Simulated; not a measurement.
TiTe, 2 atoms in the cell. Symmetry: Pm-3m, No. 221, cubic system. The conventional cell has a = 3.631 Å, b = 3.631 Å, c = 3.631 Å, α = 90.00°, β = 90.00°, γ = 90.00°. Around Ti (site symmetry m-3m) lie 8 Te at 3.14 Å. Te (site symmetry m-3m) is surrounded by 8 Ti at 3.14 Å. The cell comes from a database or a generator and needn't be the stable form of this composition.

| Quantity | Value |
| --- | --- |
| Program | unnamed code |
| Task | single point |
| Functional | PBE |
| Potentials or basis | all-electron LAPW, scalar-relativistic |
| Cutoff | 183 eV (chosen from the basis error) |
| Basis error allowed | 0.001 eV/atom |
| k mesh | 7 × 7 × 7 |
| Occupations | fermi-dirac, width 0.05 eV |
| Spin | no spin polarisation |

Potentials or basis: all-electron LAPW, scalar-relativistic.

Launch:

```console
$ dft run input.yaml --threads 1 --pin off --max-ram 3072MiB --backend cpu --events-out ev --progress --plain --runs-dir out
```

Hardware: 1 thread of Arm Neoverse N1, with other jobs on the host.

**Question.** How long does it take, and how much memory?

**Answer.** Wall time 9 s on 1 thread of Arm Neoverse N1, with other jobs on the host, peak memory 0.26 GiB. Counts: scf iterations 9, plane waves 257, k points 20, bands 22.
